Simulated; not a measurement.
What DFT gives for YScO4

```yaml
crystal:
  lattice:
    - [-0.51539, 0.00000, 5.14457]
    - [5.57534, 0.00000, 0.00000]
    - [2.52997, 5.67976, 2.57228]
  atoms:
    - { symbol: Y, position: [0.88264, 0.13264, 0.23472] }
    - { symbol: Y, position: [0.11736, 0.86736, 0.76528] }
    - { symbol: Sc, position: [0.34936, 0.59936, 0.30128] }
    - { symbol: Sc, position: [0.65064, 0.40064, 0.69872] }
    - { symbol: O, position: [0.49997, 0.29667, 0.43606] }
    - { symbol: O, position: [0.06397, 0.76727, 0.43606] }
    - { symbol: O, position: [0.50003, 0.70333, 0.56394] }
    - { symbol: O, position: [0.93603, 0.23273, 0.56394] }
    - { symbol: O, position: [0.78232, 0.44552, 0.91276] }
    - { symbol: O, position: [0.30492, 0.14172, 0.91276] }
    - { symbol: O, position: [0.21768, 0.55448, 0.08724] }
    - { symbol: O, position: [0.69508, 0.85828, 0.08724] }
```

Method: r2SCAN, no spin polarisation; PAW, plane waves to 500 eV, 5×5×5 Γ-centred mesh, fermi-dirac occupations (width 0.0179 eV), atoms fixed.

What happens at the Fermi level?

It is a metal, with about 16 states/eV a cell as the mean within 0.25 eV of the Fermi level, mostly O p (95 %).

Is the cell too large or too small?

The pressure is -1.2 GPa (compression positive), so with the atoms held at these fractions the cell would first shrink; the forces are large, so a full relaxation may end otherwise. The principal stresses -3.9, -2.7, 2.8 GPa differ, so its shape would change too.

Which atom feels the largest force, and which way?

The largest is on O11 (and as large on other atoms): 3.48 eV/Å, components (-1.36, -1.97, -2.52). It makes 174° with the line to a nearest neighbour, Sc3 at 1.87 Å, pointing away from it.

What do density and ELF say about some of the short contacts?

Sc–O at 1.87 Å: least valence density 0.89 e/Å³ and ELF 0.21 there. Y–O at 2.40 Å: least valence density 0.32 e/Å³ and ELF 0.14 there. Both are smooth PAW fields, read partly inside the augmentation spheres.

Give the Bader charges.

Bader charges in e: Y +2.31, Sc +2.04, O -1.09. In the mean Y gives up most and O takes most.

Origin: a known structure type with other elements, at an estimated volume, so it need not be a known compound. Caveats: many states at the Fermi level without spin polarisation, so a magnetic state may lie lower; atoms or cell far from equilibrium.

The run behind this (12 atoms in its input) took 4.3 min of wall time on one thread (processor not recorded). The program was a development build.
